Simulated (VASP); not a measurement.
Wanted: the native input for a VASP 6.6.1 run.

```yaml
Task: single point
Functional: PBE
Potentials_or_basis: VASP PAW PBE potentials, release 64 (Tl_d, I)
Cutoff: 520 eV
k_mesh: 4 × 4 × 4
Occupations: gaussian, width 0.05 eV
Spin: no spin polarisation
Dipole_correction: no
Further_INCAR_settings: ALGO = Fast; EDIFF = 1e-06; NBANDS = 17
```

The structure of TlI lies in POSCAR:

```
TlI
1.0
    0.0000000000      3.9733245526      3.9733245526
    3.9733245526      0.0000000000      3.9733245526
    3.9733245526      3.9733245526      0.0000000000
Tl I
1 1
Direct
    0.0000000000      0.0000000000      0.0000000000
    0.2500000000      0.2500000000      0.2500000000
```

The cell comes from a database or a generator and needn't be the stable form of this composition.

The input as run:

INCAR

```
SYSTEM = TlI
PREC = Accurate ; ENCUT = 520
EDIFF = 1E-6 ; ISMEAR = 0
SIGMA = 0.05 ; LREAL = .FALSE.
LASPH = .TRUE. ; NELM = 100
ALGO = Fast ; ISIF = 2
LWAVE = .FALSE. ; LCHARG = .FALSE.
GGA = PE ; NBANDS = 17
```

KPOINTS

```
regular mesh
0
G
  4 4 4
  0 0 0
```

Potentials or basis: VASP PAW PBE potentials, release 64 (Tl_d, I).

Run with:

```console
$ cat potpaw_PBE.64/Tl_d/POTCAR potpaw_PBE.64/I/POTCAR > POTCAR
$ mpirun -np 1 vasp_std > vasp.out
```

Results of the run:

```
Pressure               : 0.0 GPa
Band gap on the k mesh : 2.67 eV, indirect (least direct gap 2.83 eV)
```

Caveat: spin-orbit coupling is left out, which as a rule narrows the gap of such compounds by several tenths of an eV.

Wall time 9.6 s on 1 thread of AMD EPYC 9R45 96-Core Processor (Zen 5), on a shared host, peak memory 0.22 GiB.
